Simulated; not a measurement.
Theory: DFT PBE, scalar-relativistic, plane waves, PAW. All cells share a 420 eV cutoff and Γ-centred k meshes spaced about 0.3 Å⁻¹ or finer (0.25 for metals, 2π included). Collinear spin where magnetic atoms keep a moment.

All energies are static (0 K, no zero-point motion).

Two relaxed structures of ScTiSe3:

A. (ferromagnetic moments up to 0.8 μB)

Space group R32:H (No. 155). a = 6.630 Å, b = 6.630 Å, c = 10.587 Å, α = 90.00°, β = 90.00°, γ = 120.00°
```
atom  site  symmetry       x       y       z
  Sc    3b        32  0.3333  0.6667  0.1667
  Ti    3a        32  0.0000  0.0000  0.0000
  Se    9d        .2  0.0000  0.3655  0.0000
```

B. (ferromagnetic moments up to 0.9 μB)

Space group P4mm (No. 99). a = 4.597 Å, b = 4.597 Å, c = 6.545 Å, α = 90.00°, β = 90.00°, γ = 90.00°
```json
{"atom": "Sc", "site": "1a", "symmetry": "4mm", "x": "0.0000", "y": "0.0000", "z": "0.0405"}
{"atom": "Ti", "site": "1b", "symmetry": "4mm", "x": "0.5000", "y": "0.5000", "z": "0.4360"}
{"atom": "Se", "site": "2c", "symmetry": "2mm.", "x": "0.5000", "y": "0.0000", "z": "0.2377"}
{"atom": "Se", "site": "1a", "symmetry": "4mm", "x": "0.0000", "y": "0.0000", "z": "0.6563"}
```

**Question.** Which form is favoured at zero pressure, and by what margin per atom?

**Answer.** A is lower, by 37 meV/atom. A has space group R32 (No. 155), 26.9 Å³/atom and no gap on its mesh; B has space group P4mm (No. 99), 27.7 Å³/atom and no gap. Counting Se atoms around Sc and Ti (those within 1.25 times the shortest such distance or 1.15 times the sum of covalent radii), A has Sc 6, Ti 3 and B has Sc 5, Ti 4. In A, Sc is surrounded by 6 Se at 2.75 Å; Ti is surrounded by 3 Se at 2.42 Å; around Se lie 1 Ti at 2.42 Å and 2 Sc at 2.75 Å. In B, Sc has 5 Se at 2.51–2.64 Å; Ti is surrounded by 4 Se at 2.64 Å; around Se on a site of symmetry 2mm lie 2 Sc at 2.64 Å and 2 Ti at 2.64 Å; 1 more site not described. Both come from trial cells of a structure search, whose lowest cell (P4mm, 27.4 Å³/atom) lies 76 meV/atom below the lower of the two.

Weakly bound directions are ill-defined at this level, which has no dispersion term (P4mm), and this can change margins and order among such cells. Another magnetic order may lie lower. Cells relaxed within their symmetry can be saddle points. Some candidate types were left out of the draw beforehand, so a known form may be missing.

Time and hardware: 3 of the runs behind this (PBE cell relaxation; inputs of 5 atoms) took 4.5 to 10 min of wall time each, on one thread of Arm Neoverse V2. Launch command: `dft run input.yaml --threads 1 --pin off --max-ram 2560MiB --backend cpu --events-out ev --progress --plain --runs-dir out`. The hosts were shared, and the program was a development build.
